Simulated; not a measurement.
## Cu started on a Sn site in rutile SnO2, 72 atoms, charge +1

These are results of DFT, PBEsol, PAW, plane waves, not measurements.

Command:

```sh
dft run in.yaml --threads 8 --pin off --max-ram 118750MiB --runs-dir r --events-out ev --progress --plain --backend cuda --devices 0, --max-vram 170GiB
```

The input less its lattice and atoms (starting moments on atoms near the defect: 2 μB in all):

```yaml
crystal:
  symmetry: { detect: false }
kpoints:
  mp_grid: { grid: [1, 1, 1], shift: [0.25, 0.25, 0.25] }
hamiltonian:
  xc: pbesol
total_charge: 1
magnetization:
  spin_polarized: true
scf:
  occupations: { method: fermi_dirac, width: 0.01 }
relax:
  f_tol: 0.03
  max_steps: 80
  escape_saddle: false
  adjacent_minimum: "off"
output:
  forces: true
  eigenvalues: true
  populations: true
  charged_corrections: { epsilon: 12 }
```

Start:

```
Sn Cu O
1.0
     9.53809    0.00000    0.00000
     0.00000    9.53809    0.00000
     0.00000    0.00000    9.63630
Sn Cu O
23 1 48
Direct
  0.00239 0.00161 0.00085
  0.00070 0.99885 0.33400
  0.99674 0.00172 0.66585
  0.99964 0.50230 0.00140
  0.99968 0.49995 0.33369
  0.99694 0.49974 0.66446
  0.50030 0.00157 0.99842
  0.49867 0.00417 0.33868
  0.50093 0.99823 0.66935
  0.50104 0.49700 0.00247
  0.49623 0.49855 0.66726
  0.24640 0.25014 0.16807
  0.24767 0.24882 0.50270
  0.25029 0.24907 0.83764
  0.24988 0.75099 0.16994
  0.24953 0.74867 0.49920
  0.24774 0.75241 0.83211
  0.75047 0.24855 0.16371
  0.74953 0.24828 0.49989
  0.75094 0.25301 0.83357
  0.74921 0.75024 0.16712
  0.74827 0.74948 0.50119
  0.75169 0.75190 0.83296
  0.50040 0.49989 0.33308
  0.14955 0.15120 0.00079
  0.15643 0.15405 0.33199
  0.15392 0.15082 0.66583
  0.15357 0.65493 0.99587
  0.15638 0.65190 0.32799
  0.15243 0.65516 0.66568
  0.65000 0.15358 0.99711
  0.64959 0.15175 0.33335
  0.64882 0.15435 0.66452
  0.65510 0.65486 0.00189
  0.65371 0.64823 0.33456
  0.65110 0.65244 0.66523
  0.34892 0.34777 0.00074
  0.34699 0.34225 0.33097
  0.34903 0.34789 0.66842
  0.34840 0.84733 0.00241
  0.34806 0.84570 0.33457
  0.34633 0.84862 0.66906
  0.84777 0.34589 0.00022
  0.84408 0.34563 0.33553
  0.84887 0.34735 0.66500
  0.84709 0.84737 0.99853
  0.84475 0.84809 0.33189
  0.84767 0.84858 0.66222
  0.09671 0.40087 0.16662
  0.09430 0.40063 0.50218
  0.09724 0.40300 0.83240
  0.09698 0.90550 0.16516
  0.09785 0.90251 0.49979
  0.09387 0.90362 0.83425
  0.59753 0.40342 0.16537
  0.59713 0.39948 0.50439
  0.59561 0.40507 0.83532
  0.59863 0.90175 0.16295
  0.59806 0.90212 0.50073
  0.60027 0.90125 0.83023
  0.40512 0.09557 0.17083
  0.40428 0.09719 0.50430
  0.40421 0.09757 0.83230
  0.40273 0.59666 0.16673
  0.40218 0.59858 0.49845
  0.40362 0.59945 0.83362
  0.90492 0.09495 0.16926
  0.90462 0.09645 0.50108
  0.90186 0.09792 0.83371
  0.90064 0.59372 0.16479
  0.90353 0.59692 0.50068
  0.90555 0.59900 0.83379
```

Steps:

```tsv
step	energy less the first (eV)	largest force component (eV/Å)
start	0.000	1.102
1	-0.701	0.671
2	-0.921	0.198
3	-0.946	0.073
4	-0.951	0.016
```

End:

```
Sn Cu O
1.0
     9.53809    0.00000    0.00000
     0.00000    9.53809    0.00000
     0.00000    0.00000    9.63630
Sn Cu O
23 1 48
Direct
  0.99984 0.99987 0.00064
  0.99986 0.99990 0.33350
  0.99993 0.99996 0.66636
  0.99998 0.49991 0.00047
  0.99987 0.49991 0.33351
  0.99978 0.49997 0.66653
  0.49991 0.99999 0.00047
  0.49989 0.99996 0.33347
  0.49989 0.99984 0.66649
  0.49987 0.49985 0.00360
  0.49988 0.49994 0.66336
  0.25173 0.25178 0.16750
  0.25169 0.25178 0.49941
  0.24930 0.24934 0.83354
  0.25143 0.74835 0.16883
  0.25148 0.74838 0.49819
  0.25117 0.74861 0.83352
  0.74829 0.25146 0.16877
  0.74838 0.25149 0.49813
  0.74863 0.25123 0.83345
  0.74804 0.74807 0.16755
  0.74799 0.74808 0.49946
  0.75044 0.75050 0.83342
  0.49985 0.49990 0.33349
  0.15340 0.15337 0.00106
  0.15401 0.15395 0.33345
  0.15346 0.15337 0.66598
  0.15752 0.64952 0.00165
  0.15132 0.65397 0.33353
  0.15725 0.64977 0.66534
  0.64952 0.15751 0.00156
  0.65392 0.15139 0.33349
  0.64970 0.15734 0.66526
  0.65243 0.65260 0.99979
  0.65063 0.65035 0.33353
  0.65248 0.65261 0.66715
  0.34722 0.34724 0.99979
  0.34907 0.34953 0.33344
  0.34728 0.34722 0.66718
  0.35011 0.84249 0.00170
  0.34583 0.84849 0.33347
  0.35029 0.84229 0.66539
  0.84246 0.35014 0.00163
  0.84848 0.34583 0.33343
  0.84222 0.35038 0.66532
  0.84634 0.84640 0.00099
  0.84577 0.84586 0.33352
  0.84639 0.84644 0.66590
  0.09614 0.40271 0.16688
  0.09613 0.40268 0.50020
  0.09433 0.40122 0.83342
  0.09735 0.90222 0.16688
  0.09759 0.90244 0.50011
  0.09756 0.90222 0.83351
  0.59246 0.40798 0.17829
  0.59193 0.40762 0.48854
  0.59576 0.40410 0.83345
  0.59713 0.90364 0.16682
  0.59701 0.90359 0.50008
  0.59857 0.90546 0.83352
  0.40270 0.09624 0.16687
  0.40263 0.09623 0.50013
  0.40115 0.09431 0.83343
  0.40783 0.59219 0.17841
  0.40722 0.59175 0.48871
  0.40400 0.59573 0.83350
  0.90216 0.09735 0.16687
  0.90243 0.09760 0.50012
  0.90225 0.09763 0.83349
  0.90366 0.59720 0.16681
  0.90359 0.59714 0.50010
  0.90544 0.59867 0.83358
```

The run converged.

Time: 6.2 s of wall time on one NVIDIA GB200 with 8 processor threads, on a host shared with other runs; peak host memory 2 GiB.

Question: How much energy did the relaxation gain, and which atom moved most?

Answer: 0.95 eV in 4 steps, from a start with small random displacements; atom 56 (O) moved 0.18 Å, the median atom 0.04 Å (drift of the whole cell removed).

The moment started at 2 μB and ended at 2.0 μB; no other spin state is shown. The one k point has no symmetry partners, which can distort the end along one axis.
